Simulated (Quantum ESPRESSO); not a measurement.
**NbC: Hubbard U from linear response under several settings**

```
Nb C
1.0
     2.79005    0.00000    0.00000
     0.00000    2.79005    0.00000
     0.00000    0.00000    2.79005
Nb C
1 1
Direct
  0.00000 0.00000 0.00000
  0.50000 0.50000 0.50000
```

The cell was built by a generator and needn't be a form met in nature.

All runs used Quantum ESPRESSO 7.5; potentials GBRV 1.5 LDA; k mesh 8 × 8 × 8; given cell; no spin polarisation; cutoff 612 eV; occupations cold, width 0.2 eV.

```tsv
level	projectors	U typed (eV)	q mesh	with V	state	U computed (eV)
LDA+U	atomic	0.0	1 × 1 × 1	no	metal	?
LDA+U	atomic	4.0	2 × 2 × 2	no	metal	Nb 2.9
LDA+U	atomic	4.0	3 × 3 × 3	no	metal	Nb 3.0
LDA+U	atomic	0.0	4 × 4 × 4	no	metal	Nb 2.9
```

Q: What stands in the row left open?

A: U computed Nb 3.5 eV.

Caveats: U without spin polarisation on a metal has little footing; the U is typed as a test and isn't derived for this compound; the computed U isn't converged in cell size (some runs).

For the row left open. Caveat: the computed U isn't converged in cell size; U without spin polarisation on a metal has little footing; the U is typed as a test and isn't derived for this compound.

Cost: 4 timed runs behind this (inputs of 2 atoms) needed 20 s to 8.4 min of wall time each, on one thread of Arm Neoverse V2. The hosts were shared, so the times are rough.
